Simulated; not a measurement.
# Ba started on an F site and F started on a Ba site in perovskite LiBaF3, 40 atoms, charge 0, part 3 of 3

PAW. Earlier steps stand in the parts before.

**4. r²SCAN single point**

Input file in.yaml:

```yaml
crystal:
  lattice:
    - [7.917162, 0.000000, 0.000000]
    - [0.000000, 7.917162, 0.000000]
    - [0.000000, 0.000000, 7.917162]
  atoms:
    - { symbol: F, position: [0.995498, 0.249837, 0.184066] }
    - { symbol: F, position: [0.328610, 0.248270, 0.011182] }
    - { symbol: F, position: [0.261730, 0.743383, 0.967969] }
    - { symbol: F, position: [0.256698, 0.736334, 0.459992] }
    - { symbol: F, position: [0.677522, 0.240699, 0.009695] }
    - { symbol: F, position: [0.803827, 0.241815, 0.479839] }
    - { symbol: F, position: [0.754556, 0.746401, 0.971387] }
    - { symbol: F, position: [0.755902, 0.753208, 0.461749] }
    - { symbol: F, position: [0.206887, 0.255758, 0.452796] }
    - { symbol: F, position: [0.923625, 0.237552, 0.846351] }
    - { symbol: F, position: [0.003917, 0.746539, 0.221514] }
    - { symbol: F, position: [0.007900, 0.768414, 0.698370] }
    - { symbol: F, position: [0.508079, 0.256653, 0.290011] }
    - { symbol: F, position: [0.506010, 0.268333, 0.691597] }
    - { symbol: F, position: [0.510748, 0.746195, 0.218878] }
    - { symbol: F, position: [0.518956, 0.713897, 0.725406] }
    - { symbol: F, position: [0.269141, 0.995460, 0.232820] }
    - { symbol: F, position: [0.320856, 0.948886, 0.694286] }
    - { symbol: F, position: [0.250939, 0.502351, 0.214283] }
    - { symbol: F, position: [0.231928, 0.507288, 0.720218] }
    - { symbol: F, position: [0.761830, 0.998864, 0.211532] }
    - { symbol: F, position: [0.725711, 0.997912, 0.716635] }
    - { symbol: F, position: [0.754893, 0.504041, 0.225356] }
    - { symbol: F, position: [0.777828, 0.500579, 0.714030] }
    - { symbol: Ba, position: [0.006258, 0.983257, 0.430588] }
    - { symbol: Ba, position: [0.999750, 0.542178, 0.974054] }
    - { symbol: Ba, position: [0.999213, 0.514435, 0.457790] }
    - { symbol: Ba, position: [0.509886, 0.971150, 0.972715] }
    - { symbol: Ba, position: [0.522605, 0.990298, 0.459072] }
    - { symbol: Ba, position: [0.510767, 0.506170, 0.975713] }
    - { symbol: Ba, position: [0.502101, 0.513022, 0.473266] }
    - { symbol: Ba, position: [0.194437, 0.202800, 0.752930] }
    - { symbol: Li, position: [0.254600, 0.248188, 0.225363] }
    - { symbol: Li, position: [0.875939, 0.118868, 0.033919] }
    - { symbol: Li, position: [0.257442, 0.751528, 0.212806] }
    - { symbol: Li, position: [0.247910, 0.738809, 0.718762] }
    - { symbol: Li, position: [0.740574, 0.265852, 0.242340] }
    - { symbol: Li, position: [0.737005, 0.244653, 0.715447] }
    - { symbol: Li, position: [0.756684, 0.750996, 0.213292] }
    - { symbol: Li, position: [0.764677, 0.758726, 0.720270] }
  symmetry: { detect: false }
kpoints:
  mp_grid: { grid: [1, 1, 1], shift: [0.25, 0.25, 0.25] }
hamiltonian:
  xc: r2scan
scf:
  occupations: { method: fermi_dirac, width: 0.01 }
output:
  forces: true
  eigenvalues: true
  populations: true
  eigenstates: { kpoints: [[0.25, 0.25, 0.25]], e_range: [-6.0, 6.0], localisation: true }
```

Command:

```console
$ dft run in.yaml --threads 8 --pin off --max-ram 13300MiB --runs-dir r --events-out ev --progress --plain
```

Standard output:

```text
Pseudopotentials: kind: paw
Functional definition: r2SCAN
  parameter k0 = 0.174
  parameter k1 = 0.065
  parameter a1 = 4.9479
  exchange = r2scan_x(k0 = k0, k1 = k1, a1 = a1)
  correlation = r2scan_c
Crystal: 40 atoms, lattice volume = 496.259 Å³
Basis set: ecut = 500 eV, 12557 PW (Γ), exchange–correlation on 240×240×240 points (64 copies of the dense FFT grid, shifted against one another)
Bands: 176, of which v1, the nominal top of the filled ones, is band 136 counted from 1 (135 counted from 0)
Symmetry: 1 space group operations
k-points: 1
Non-local potential: F, projectors of the file, l = 0: 2, l = 1: 2, l = 2: 1
Non-local potential: Ba, projectors of the file, l = 0: 3, l = 1: 2, l = 2: 2, l = 3: 2
Non-local potential: Li, projectors of the file, l = 0: 3, l = 1: 2, l = 2: 1
PAW form: soft (Blöchl's): semilocal exchange-correlation on the pseudo side does not see the compensation charge
PAW frozen core: F, regenerated for the run's functional (the file was generated under x = pbe(κ = 0.804, μ = 0.2195149727645171), c = pbe(β = 0.06672455060314922))
PAW frozen core: Ba, regenerated for the run's functional (the file was generated under x = pbe(κ = 0.804, μ = 0.2195149727645171), c = pbe(β = 0.06672455060314922))
PAW one-centre angular grid: F, 302 points (default); XC on 160 Gauss nodes
PAW one-centre angular grid: Ba, 302 points (default); XC on 160 Gauss nodes
PAW one-centre angular grid: Li, 302 points (default); XC on 327 of its mesh's 2665 points in the sphere
Initial density: superposition of atomic densities (neutral atoms: chi_scale 0, normalization atom), corrected by the library's trained network
Initial wavefunctions: pseudopotential atomic-orbital guess
Functional: x = r2scan, c = r2scan; τ floored in thin density (d = 2e-4 eV/Å³)
SCF iter   1: F=—  HF=-68866.083799 eV  |F-HF|=—  |Δ(HF+E_count)|=         —  Δρ=1.00e-2  dr2=5.41e-1  dr2_τ=9.23e-1  ethr=1.77e-3  ⟨swp⟩=7.0  Hψ=826  notcnv=0  defer=14
preconditioner: auto → Resta (q_TF=auto, 2.468 Å⁻¹)  ε∞=3.1  [insulator: Δε(μ)=7.998 eV  Ē_g=18.456 eV  σ=0.010 eV  W_gap=1.00  n_scr=122 (ndim 8)  ℏωp=26.7 eV  f_vac=0.031  D(μ)=0.00/eV (n_scr^D=0)  ε∞_Penn≈3.1]
SCF iter   2: F=—  HF=-68867.137031 eV  |F-HF|=—  |Δ(HF+E_count)|=    1.05e0  Δρ=4.33e-3  dr2=5.60e-2  dr2_τ=1.11e-2  ethr=1.99e-4  ⟨swp⟩=3.0  Hψ=335  notcnv=0  defer=34
SCF iter   3: F=—  HF=-68867.125220 eV  |F-HF|=—  |Δ(HF+E_count)|=   1.18e-2  Δρ=1.65e-3  dr2=1.10e-2  dr2_τ=1.38e-3  ethr=2.06e-5  ⟨swp⟩=3.0  Hψ=276  notcnv=0  defer=34
SCF iter   4: F=—  HF=-68867.122135 eV  |F-HF|=—  |Δ(HF+E_count)|=   3.08e-3  Δρ=3.47e-4  dr2=3.41e-4  dr2_τ=5.23e-5  ethr=4.06e-6  ⟨swp⟩=3.0  Hψ=282  notcnv=0  defer=34
SCF iter   5: F=—  HF=-68867.122218 eV  |F-HF|=—  |Δ(HF+E_count)|=   8.31e-5  Δρ=1.68e-4  dr2=8.00e-5  dr2_τ=9.12e-6  ethr=1.25e-7  ⟨swp⟩=2.0  Hψ=276  notcnv=0  defer=34
SCF iter   6: F=—  HF=-68867.121880 eV  |F-HF|=—  |Δ(HF+E_count)|=   3.38e-4  Δρ=3.25e-5  dr2=3.79e-6  dr2_τ=4.63e-7  ethr=2.94e-8  ⟨swp⟩=2.0  Hψ=262  notcnv=0  defer=34
SCF iter   7: F=—  HF=-68867.121882 eV  |F-HF|=—  |Δ(HF+E_count)|=   1.27e-6  Δρ=7.40e-6  dr2=2.54e-7  dr2_τ=2.25e-8  ethr=1.39e-9  ⟨swp⟩=2.0  Hψ=278  notcnv=0  defer=34
SCF iter   8: F=-68867.121882 eV  HF=-68867.121882 eV  |F-HF|=9.20e-9  |Δ(HF+E_count)|=   8.82e-8  Δρ=2.77e-6  dr2=2.60e-8  dr2_τ=2.22e-9  ethr=3.68e-11  ⟨swp⟩=14.0  Hψ=1102  notcnv=0
SCF 1 converged in 8 iterations: F = -68867.121882 eV  dr2 = 2.60e-8
NSCF: frozen V_eff on 1 k-points
SCF converged after 8 iterations
Free energy (F): -68867.121882 eV
Harris-Foulkes:  -68867.121882 eV  (|F-HF|=9.20e-9)
Internal energy: -68867.121882 eV  (E = F + TS)
E sigma→0 (E₀):  -68867.121882 eV
Fermi energy:    8.793209 eV
--- Per-component energies (eV) ---
  E_band       = -1365.542369
  E_kinetic    = 6603.002596
  E_local      = -15949.657766  (includes V_loc(G=0)·N_el)
  E_nonlocal   = 1932.644008
  E_hartree    = 6004.573102
  E_xc         = -3287.578239
  E_vxc        = -4150.102804  (∫ρ·V_xc dr)
  E_paw        = -47065.217283  (= ΣΔE_a)
  E_vpaw       = -2081.242087  (= ΣTr[D̂ρ^β])
  E_aug_tail   = 0.024337  (compensation charges beyond the density's cutoff)
  E_vtau       = 270.634958  (kinetic-family band-sum trace: ∫τ·v_τ [+ j·A + Jᵃ·Aᵃ] dr)
  E_ewald      = -17104.722567
  E_core_change = -0.190069  (= ΣΔE_core)
  E_smearing   = -0.000000  (= −TS)
  E_closure    = 0.000000  (closes the sum)
  Σ components = -68867.121882   (vs F -68867.121882, Δ=0.00e0)
--- Forces (eV/Å), atoms counted from 1 ---
  atom   1  F     -0.00269739    -0.03043640    -0.01733520
  atom   2  F     -0.04548350     0.01635817     0.20998086
  atom   3  F     -0.04178215     0.05497887    -0.00395611
  atom   4  F     -0.00397553     0.05387637    -0.00962759
  atom   5  F      0.14563027    -0.00263393     0.05060676
  atom   6  F     -0.10570613     0.02643822     0.01617592
  atom   7  F      0.02637330     0.06687483     0.00169478
  atom   8  F      0.00858618    -0.02537080     0.00139318
  atom   9  F      0.12230234     0.01593319    -0.17529173
  atom  10  F     -0.21378962    -0.04676158     0.01498307
  atom  11  F     -0.00053009     0.03698765    -0.05847894
  atom  12  F      0.00650664     0.02069702     0.07479772
  atom  13  F      0.00853958    -0.00455332    -0.15673061
  atom  14  F      0.12226864    -0.05858670     0.05651198
  atom  15  F      0.00138818    -0.01414221     0.01929228
  atom  16  F      0.02197932     0.10418710    -0.01742374
  atom  17  F     -0.01999962     0.00302001    -0.08512538
  atom  18  F     -0.05722291    -0.20933255    -0.00716471
  atom  19  F      0.01641926    -0.00274775     0.01372661
  atom  20  F      0.07907876     0.17147258    -0.02280209
  atom  21  F      0.01663004     0.00948303    -0.07220860
  atom  22  F      0.13290153     0.00613457     0.01703711
  atom  23  F     -0.01729357    -0.01146194    -0.00951408
  atom  24  F     -0.06443214    -0.01253790     0.01517552
  atom  25  Ba     0.02580757     0.04419840     0.13488133
  atom  26  Ba     0.02156325    -0.10083129    -0.02346215
  atom  27  Ba     0.02152221    -0.04435642     0.02307352
  atom  28  Ba    -0.05122467     0.03664381     0.00478095
  atom  29  Ba    -0.02784851    -0.00445969     0.00131281
  atom  30  Ba    -0.00288842     0.00153966    -0.01434469
  atom  31  Ba     0.00992098    -0.01236303    -0.01284267
  atom  32  Ba    -0.13582291    -0.12926491     0.05327077
  atom  33  Li     0.01584523    -0.00052143    -0.01057264
  atom  34  Li    -0.02462470     0.01141509    -0.00281322
  atom  35  Li    -0.00339159     0.00438413    -0.00303674
  atom  36  Li     0.01576719     0.02310758     0.00014678
  atom  37  Li    -0.00667239    -0.00943248    -0.02224651
  atom  38  Li     0.00840666    -0.00491844     0.01665148
  atom  39  Li     0.00347910     0.00706659    -0.00642127
  atom  40  Li    -0.00519677     0.00902712     0.00545669
  max |Σ_I F_I| component: 8.89e-4 eV/Å
--- Band table (eV) ---
  k-point 0: bands = ["-37.8965", "-37.4476", "-37.3731", "-37.1627", "-37.0346", "-37.0009", "-36.9619", "-36.8828", "-19.4427", "-19.2666", "-19.0519", "-18.9885", "-18.9499", "-18.8525", "-18.7751", "-18.6971", "-16.9918", "-16.8473", "-16.7733", "-16.7332", "-16.6268", "-16.5546", "-16.5203", "-16.4362", "-16.4131", "-16.3264", "-16.2628", "-16.2288", "-16.1141", "-16.0367", "-16.0160", "-15.9603", "-15.8936", "-15.8783", "-15.8155", "-15.8029", "-15.7682", "-15.7349", "-15.6933", "-15.6116", "-4.6413", "-4.5268", "-4.2872", "-4.2244", "-4.1734", "-4.0736", "-4.0456", "-3.9843", "-3.9306", "-3.9083", "-3.8681", "-3.8133", "-3.7631", "-3.6905", "-3.6686", "-3.6422", "-3.5843", "-3.5507", "-3.5160", "-3.4621", "-3.4348", "-3.3854", "-3.3431", "-3.2750", "1.8225", "1.9687", "2.0217", "2.0604", "2.0910", "2.1390", "2.2232", "2.2535", "2.3669", "2.4206", "2.4617", "2.4937", "2.5551", "2.6247", "2.6526", "2.6765", "2.7303", "2.7662", "2.8221", "2.8414", "2.9260", "2.9810", "3.0201", "3.0553", "3.1108", "3.1340", "3.1878", "3.2230", "3.2553", "3.2948", "3.3092", "3.3450", "3.3869", "3.4399", "3.4864", "3.5075", "3.5309", "3.5776", "3.5881", "3.6281", "3.6529", "3.6919", "3.7306", "3.7702", "3.8102", "3.8545", "3.8909", "3.9207", "3.9352", "3.9674", "4.0015", "4.0274", "4.0602", "4.0724", "4.1261", "4.1505", "4.1773", "4.2222", "4.2682", "4.2926", "4.3146", "4.3382", "4.3571", "4.3974", "4.4309", "4.4486", "4.4833", "4.5616", "4.5907", "4.6460", "4.7151", "4.9602", "12.6263", "12.9138", "12.9458", "13.3883", "13.4431", "13.5400", "13.9505", "14.0575", "14.1900", "14.2206", "14.3635", "14.4904", "14.5461", "14.5973", "14.6530", "14.7934", "14.9415", "15.0162", "15.1966", "15.3759", "15.4386", "15.5512", "15.6055", "15.7058", "15.7678", "15.8254", "15.9213", "15.9781", "16.0289", "16.2245", "16.2808", "16.4006", "16.4651", "16.5579", "16.5881", "16.6805", "16.8906", "16.9522", "17.0086", "17.0891"]
--- Löwdin populations: 40 sites ---
  site symbol       q [e]
     0      F      7.7688
     1      F      7.7783
     2      F      7.7748
     3      F      7.7733
     4      F      7.7746
     5      F      7.7708
     6      F      7.7712
     7      F      7.7720
     8      F      7.7788
     9      F      7.7753
    10      F      7.7700
    11      F      7.7745
    12      F      7.7726
    13      F      7.7789
    14      F      7.7728
    15      F      7.7745
    16      F      7.7733
    17      F      7.7777
    18      F      7.7729
    19      F      7.7767
    20      F      7.7648
    21      F      7.7714
    22      F      7.7717
    23      F      7.7716
    24     Ba      8.1185
    25     Ba      8.1190
    26     Ba      8.1400
    27     Ba      8.1214
    28     Ba      8.1350
    29     Ba      8.1365
    30     Ba      8.1349
    31     Ba      8.1275
    32     Li      2.2784
    33     Li      2.2207
    34     Li      2.2844
    35     Li      2.2835
    36     Li      2.2734
    37     Li      2.2735
    38     Li      2.2862
    39     Li      2.2813
  spilling = 0.008179 (of n_electrons = 272.000000)
```

Wall time 6.7 s (8 threads of Intel Xeon 6975P-C, shared host); peak memory 1.7 GiB.

Top filled level 4.960 eV, lowest empty level 12.626 eV: 7.67 eV apart at the single k point (¼, ¼, ¼).

Frontier states and how far they spread:

| level (eV) | spin | filling | atoms sharing it | main element | its share | largest atom |
| --- | --- | --- | --- | --- | --- | --- |
| -0.40 | both | 2.00 | 13.2 | F | 0.94 | F19 (0.13) |
| -0.37 | both | 2.00 | 13.1 | F | 0.94 | F22 (0.19) |
| -0.31 | both | 2.00 | 8.0 | F | 0.95 | F22 (0.28) |
| -0.25 | both | 2.00 | 6.8 | F | 0.95 | F16 (0.29) |
| 0.00 | both | 2.00 | 6.0 | F | 0.92 | F5 (0.30) |
| 7.67 | both | 0.00 | 12.1 | Ba | 0.51 | Ba32 (0.21) |
| 7.95 | both | 0.00 | 18.9 | Ba | 0.52 | Ba25 (0.12) |
| 7.99 | both | 0.00 | 13.6 | F | 0.49 | Ba32 (0.16) |

The largest force by r²SCAN is 0.22 eV/Å, on F10: the geometry is not this level's minimum.

**5. What came out**

This closing draws on all 3 parts.

| level | time | top filled to lowest empty (eV) |
| --- | --- | --- |
| PBEsol, relaxation | 64 s (8 CPU threads) | 6.95 |
| HSE06 | 34 s (8 CPU threads) | 9.06 |
| r²SCAN | 6.7 s (8 CPU threads) | 7.67 |

```
     quantity                               value
   relaxation  37 recorded steps, 17.40 eV gained
largest shift                       4.03 Å (Li34)
```

**What this shows.** Relaxation gains 17.40 eV, with shifts up to 4.03 Å (Li34). At the same k points, PBEsol gives a spacing 2.11 eV smaller and r²SCAN gives a spacing 1.39 eV smaller than the 9.06 eV of HSE06. In a defect cell this spacing can involve defect levels, so it need not be the gap. The price of HSE06 is about 5 times the time of r²SCAN here.
